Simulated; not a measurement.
## Relaxing Mg2C in the fluorite type

First guess:

```xyz
3
Lattice="0.0000 2.8910 2.8910 2.8910 0.0000 2.8910 2.8910 2.8910 0.0000" Properties=species:S:1:pos:R:3 pbc="T T T"
C     0.0000    0.0000    0.0000
Mg    1.4455    1.4455    1.4455
Mg    4.3365    4.3365    4.3365
```

Method: DFT, PBE, PAW with the program's default frozen-core files, scalar-relativistic.

Cell and atoms relax within the symmetry of the start on a 10×10×10 k mesh with 0.03 eV Fermi–Dirac smearing.

The start is built from a prototype, known or not as a phase of this compound; the cutoff is 420 eV.

Q: What is the pressure of the first guess?

A: -10.98 GPa.

Q: What does it relax to?

A: a = 5.460 Å, b = 5.460 Å, c = 5.460 Å, α = 90.00°, β = 90.00°, γ = 90.00° (conventional cell), 13.56 Å³ per atom:
```
CELL_PARAMETERS angstrom
0.00000 2.72995 2.72995
2.72995 0.00000 2.72995
2.72995 2.72995 0.00000
ATOMIC_POSITIONS crystal
C 0.00000 0.00000 0.00000
Mg 0.25000 0.25000 0.25000
Mg 0.75000 0.75000 0.75000
```

Q: How much energy does the relaxation release?

A: 101 meV/atom.

The run behind this (3 atoms in its input) needed 11 s (wall time) on one thread (processor not recorded). The program was a development build.
